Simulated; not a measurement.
Level: r2SCAN, with U_eff = 5.97 eV on Cu d (all-electron-ortho-atomic projectors), collinear spin; 500 eV; 5×5×5 Γ-centred mesh; fermi-dirac occupations (width 0.1 eV); the program, fixed geometry.

Computed maps in the lattice plane spanned by a (left to right, 5.38 Å, 16 points from zero) and b (bottom to top, 5.38 Å, 16 points from zero), 90° apart, at height 0.500 along c. The fields are smooth PAW ones with compensation charges, not the true ones near nuclei.

Valence density. Digits on a logarithmic scale: 0 up to 0.03 e/Å³, each further digit a factor of 1.6, 9 from 1.3 e/Å³ up:
```
4455555443322234
4569996543211123
4599999532100012
3599999532100012
3599999542100012
4569996543211123
4455555444322233
4444334444443344
4432223344555554
4321112345699965
4210001235999995
3210001235999995
3210001245999995
4321112345699965
4332223444555554
4443344444433444
```

ELF. Ten even steps from '0' (0.01) to '9' (0.93):
```
5311111343100135
3111221121000023
1124641110000001
1126962110000000
1114642111000000
2112211133200001
4311111355310013
5531112455311124
5531001343111113
3320000121122111
1100000011146421
1000000011269621
1000000111246411
2100002331112211
4310013553111113
5421113554211135
```

Question: The cell is ZnCu2GeS4. Which atoms lie within 0.2 Å of this plane, and where (fractions of a and b)?

Answer: Cu at (0.25, 0.75), Cu at (0.75, 0.25). The whole cell:
```
CELL_PARAMETERS angstrom
0.00000 5.38164 0.00000
5.38164 0.00000 0.00000
2.69082 2.69082 -5.29762
ATOMIC_POSITIONS crystal
Cu 0.25000 0.75000 0.50000
Cu 0.75000 0.25000 0.50000
Ge 0.50000 0.50000 0.00000
Zn 0.00000 0.00000 0.00000
S 0.37940 0.37940 0.75260
S 0.62060 0.13200 0.24740
S 0.86800 0.86800 0.75260
S 0.13200 0.62060 0.24740
```

The state carries no moments; the state need not be the lowest.

Origin: a known structure type with other elements, at an estimated volume, so it need not be a known compound. Caveats: the input typed no starting moments.

Time and hardware: the run behind this (8 atoms in its input) took 3.3 min (wall time) on one thread (processor not recorded). The program was a development build.
